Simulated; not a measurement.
## Two states of MnSb

```yaml
crystal:
  lattice:
    - [5.57026, 2.78513, 2.78513]
    - [2.78513, 5.57026, 2.78513]
    - [2.78513, 2.78513, 5.57026]
  atoms:
    - { symbol: Mn, position: [0.00000, 0.00000, 0.00000] }
    - { symbol: Mn, position: [0.50000, 0.50000, 0.50000] }
    - { symbol: Sb, position: [0.25000, 0.25000, 0.25000] }
    - { symbol: Sb, position: [0.75000, 0.75000, 0.75000] }
```

Single point with PBE, with U_eff = 3.72 eV on Mn d (all-electron-ortho-atomic projectors). Cutoff 420 eV, PAW datasets, 6×6×6 Γ-centred k mesh, fermi-dirac filling (width 0.0405 eV).

State A: Mn1 up, Mn2 up (collinear spin). State B: Mn1 down, Mn2 up (collinear spin).

**Question.** Compare the two self-consistent states.

**Answer.** State A is lower by 163.4 meV an atom at zero smearing; in free energy at this smearing B lies +162.5 meV an atom from A.

| state | free energy (meV/atom) | largest moment in a small sphere (μB) | net moment (μB/cell) | gap on mesh (eV) | pressure (GPa) | largest force (eV/Å) |
| --- | --- | --- | --- | --- | --- | --- |
| A | 0.0 | 4.23 | 8.18 | metal | 7.5 | 0.00 |
| B | 162.5 | 4.20 | 0.00 | metal | 8.8 | 0.00 |

Origin: a known structure type with other elements, at an estimated volume, so it need not be a known compound. Caveats: the k mesh is coarse if the cell is a metal.

Cost: of two timed runs behind this (inputs of 4 atoms), the shorter needed 91 s of wall time and the longer 1.7 min, on one thread (processor not recorded). The program was a development build.
